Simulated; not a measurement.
## What a trial cell of ReB2 relaxes into

All numbers below come from DFT PBE, scalar-relativistic, plane waves, PAW. Cutoff 420 eV, Γ-centred k mesh, Gaussian smearing, no spin polarisation in the final step.

The start is a random cell of ReB2 with space group P4_2/mmc (No. 131), drawn with lower limits on the distances.

```xyz
6
Lattice="4.2266 0.0000 0.0000 0.0000 4.2266 0.0000 0.0000 0.0000 3.3465" Properties=species:S:1:pos:R:3 pbc="T T T"
Re    0.0000    2.1133    0.0000
Re    2.1133    0.0000    1.6733
B     2.1133    1.0567    0.0000
B     2.1133    3.1700    0.0000
B     1.0567    2.1133    1.6733
B     3.1700    2.1133    1.6733
```

Steps on the 4×4×6 mesh (6 atoms). 8 of 9 steps are shown, and the free energy counts from the last. Trial steps that were taken back and renewals of the plane-wave basis can be among the rows.

```
step  ΔF (meV/atom) V (Å³/atom) P (GPa) largest force component (eV/Å)
   1          684.0         9.96    37.55                           4.004
   2          334.1        10.34    15.07                           2.477
   3           97.9        10.33     7.87                           1.072
   4           17.6        10.32     6.00                           0.139
   5            7.6        10.46     0.72                           0.003
   7            0.5        10.48     0.88                           0.009
   8            0.0        10.51     0.00                           0.026
   9            0.0        10.51     0.00                           0.026
```

A final relaxation ran on a 10×10×10 mesh. The relaxed crystal, P4_2/mmc (No. 131):

```
Re B
1.0
     3.95181    0.00000    0.00000
     0.00000    3.95181    0.00000
     0.00000    0.00000    4.01087
Re B
2 4
Cartesian
  0.0000 1.9759 0.0000
  1.9759 0.0000 2.0054
  1.9759 1.0127 0.0000
  1.9759 2.9391 0.0000
  1.0127 1.9759 2.0054
  2.9391 1.9759 2.0054
```

For ReB2, the volume per atom is 10.44 Å³. The density is 11.02 g/cm³. The energy over the elements is 0.74 eV/atom and the gap on the 10×10×10 mesh is 0 eV (a metal).

Energies over the elements count from the elements' standard structures at the same level, with no empirical corrections.

The final run used a 10×10×10 mesh on its 6-atom cell and 0.10 eV smearing. The k mesh leaves about 4 meV/atom of noise in metals. Spin–orbit coupling is left out.

A structure relaxed within its symmetry needn't be a true minimum.

Cost: 2 runs of about 1.2 core-minutes in all, on Intel Xeon 6975P-C (Granite Rapids) (shared hosts).